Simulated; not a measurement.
System: GdZn, 2 atoms in the cell.

Level of theory: development build, PBE with spin–orbit coupling, all-electron LAPW, point nucleus.

k-mesh 6×6×6 Γ-centred; Fermi–Dirac smearing of 0.1 eV; starting moments Gd1 7 μB along [1, 0, 0].

```
CELL_PARAMETERS angstrom
3.60000 0.00000 0.00000
0.00000 3.60000 0.00000
0.00000 0.00000 3.78000
ATOMIC_POSITIONS crystal
Gd 0.00000 0.00000 0.00000
Zn 0.50000 0.50000 0.50000
```

Task: Would the cell expand or shrink if it were free to relax?

Result: The pressure is -2.06 GPa, so at these settings the cell is stretched and would shrink.

The cell is a model and need not be the structure known for this compound. The k-mesh is modest, so these values aren't fully converged in k. With an open f shell the self-consistent state may not be the lowest one.
